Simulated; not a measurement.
A single-point run of the program (plane waves, PAW) on rocksalt MgTe, with the lines that name the functional removed. The cell was relaxed beforehand with r2SCAN.

```xyz
2
Lattice="0.0000 2.9754 2.9754 2.9754 0.0000 2.9754 2.9754 2.9754 0.0000" Properties=species:S:1:pos:R:3 pbc="T T T"
Mg    0.0000    0.0000    0.0000
Te    2.9754    2.9754    2.9754
```

```
scf.n_extra_bands = 4 over 13 filled bands (N_el = 26.0): the run solves 17 bands
Pseudopotential: Mg, paw, valence charge 10, recommended cutoff 420 eV
Pseudopotential: Te, paw, valence charge 16, recommended cutoff 420 eV
Crystal: 2 atoms, lattice volume = 52.683 Å³
Basis set: ecut = 420 eV, 965 PW (Γ)
Symmetry: 48 space group operations
Space group: Fm-3m (ITA 225)
k-points: 16 of 216
preconditioner: auto → none  [insulator: Δε(μ)=1.072 eV  ℏωp=14.5 eV]
hybrid outer 1: dexx = +3.544e-3 eV, tail = 6.64e-5 eV
hybrid outer 2: dexx = +1.191e-7 eV, tail = 3.16e-8 eV, Δε = 4.04e-3 eV
hybrid SCF converged: 2 outer / 8 inner (+3 warm-up)
Free energy (F): -8910.339574 eV
Fermi energy:    7.201414 eV
--- Per-component energies (eV) ---
  E_band       = -669.539040
  E_kinetic    = 257.055941
  E_local      = -2790.512907
  E_nonlocal   = -216.492917
  E_hartree    = 1351.153451
  E_xc         = -124.466085
  E_vxc        = -114.862058
  E_exx        = -96.606687
  E_paw        = -4893.553206
  E_vpaw       = -313.821289
  E_ewald      = -2396.701400
  E_core_change = -0.215590
--- Stress (GPa, compression-positive) ---
       -0.491395       0.000000       0.000000
        0.000000      -0.491395       0.000000
        0.000000       0.000000      -0.491395
  P = ⅓ Tr σ = -0.4914 GPa (-4.914 kbar)
--- Band table (eV; the first three rows and the last of 16) ---
  k-point 0: bands = […, -30.7914, -30.7914, -5.3143, 7.2014, 7.2014, 7.2014, 10.2365, 14.0456, 14.0456, 14.0456]
  k-point 1: bands = […, -30.7910, -30.7910, -5.0602, 5.3122, 7.0388, 7.0388, 11.3605, 14.0219, 14.0778, 14.0778]
  k-point 2: bands = […, -30.7903, -30.7903, -4.4361, 2.9533, 6.7632, 6.7632, 11.2981, 12.9076, 12.9076, 14.6832]
  k-point 15: bands = […, -30.7895, -30.7886, -3.6056, 3.1709, 4.3330, 4.4847, 10.1929, 12.7416, 14.6446, 16.4615]
```

bands.tsv, columns around the gap (it counts bands from 0):
```tsv
# k_distance	band_8	band_9	band_10	band_11	band_12	band_13	band_14	band_15	band_16
# fermi_ev = 7.201414
# [0, 0, 0] at k_distance = 0.000000
# [0.5, 0, 0.5] at k_distance = 1.055854
# [0.625, 0.25, 0.625] at k_distance = 1.429155
# [0.375, 0.375, 0.75] at k_distance = 2.075731
# [0.5, 0.5, 0.5] at k_distance = 2.722307
# [0.5, 0.25, 0.75] at k_distance = 3.468908
# [-0.070312, 0, 0.070313] at k_distance = 4.600655
# [0, 0.5, 0.5] at k_distance = 5.520098
# levels_relative_to = fermi_ev
0.000	-37.993	-12.516	0.000	0.000	0.000	3.035	6.844	6.844	6.844
1.056	-37.990	-10.840	-4.470	-1.976	-1.976	1.074	3.759	11.247	11.247
1.429	-37.990	-10.843	-3.973	-3.640	-1.569	2.417	6.025	8.137	9.583
2.076	-37.990	-10.843	-3.973	-3.640	-1.569	2.417	6.025	8.137	9.583
2.722	-37.991	-11.228	-5.286	-0.557	-0.557	3.928	5.258	5.258	7.128
3.469	-37.990	-10.796	-3.512	-3.512	-2.896	4.012	6.200	7.276	7.276
4.601	-37.993	-12.393	-1.005	-0.288	0.005	3.883	6.513	7.010	7.171
5.520	-37.990	-10.840	-4.470	-1.976	-1.976	1.074	3.759	11.247	11.247
```
In order the rows are Γ, X, U, K, L, W, K–Γ (0.81), X.

Problem. Which level of theory was used?
A. DDH-PBE0
B. HSE06
C. PBE
D. PBE0

Solution. B. HSE06. The exchange loop and the term E_exx show exact exchange. HSE06 gives an indirect gap of 1.07 eV, from K–Γ (0.81 of the way from K) to X; the least direct gap is 3.04 eV at Γ. Among hybrids the size of the gap and of E_exx follows the share and range of exact exchange. The stress of a hybrid is loosely converged here. The log narrows the family; the member has to be judged from the numbers.

Command: `dft run input.yaml --threads 2 --pin off --max-ram 2211MiB --backend cpu --events-out ev --progress --plain --runs-dir out`. It took 50 s on 2 threads of Arm Neoverse V2 (shared host); peak host memory 1.5 GiB.

These are computed values for a spin-unpolarised cell that may be hypothetical; none is a measurement.

Spin-orbit coupling is left out, which matters wherever the heavy atoms make up the band edges.

The meshes of the hybrids are coarse, so their gaps aren't converged to the digits shown.
